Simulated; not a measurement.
BP, GaP, InP: one prototype (wurtzite), with B, Ga, In on the same site. Each was relaxed with r2SCAN, and the gaps are read on those cells (d direct, i indirect). Computed values alone, no measurements; non-magnetic cells, some hypothetical.

(1) Order them by the HSE06 gap, smallest first (an overlap counts as negative).
A. InP
B. BP
C. GaP

(2) And by the lattice length a, shortest first.
A. BP
B. GaP
C. InP

## Answers

(1) A (1.42 eV), B (1.70 eV), C (2.18 eV).

(2) A (3.191 Å), B (3.842 Å), C (4.170 Å).

No spin-orbit coupling is included; it can move band edges with weight on the heavy atoms by tenths of an eV.

The meshes of the hybrids are coarse, so their gaps aren't converged to the digits shown.

Run times: 20 timed runs behind this (inputs of 4 atoms) took 2.4 s to 4.4 min of wall time each (median 23 s), on 2 threads of Arm Neoverse V1 (where recorded). Some hosts were shared, and the program was a development build.
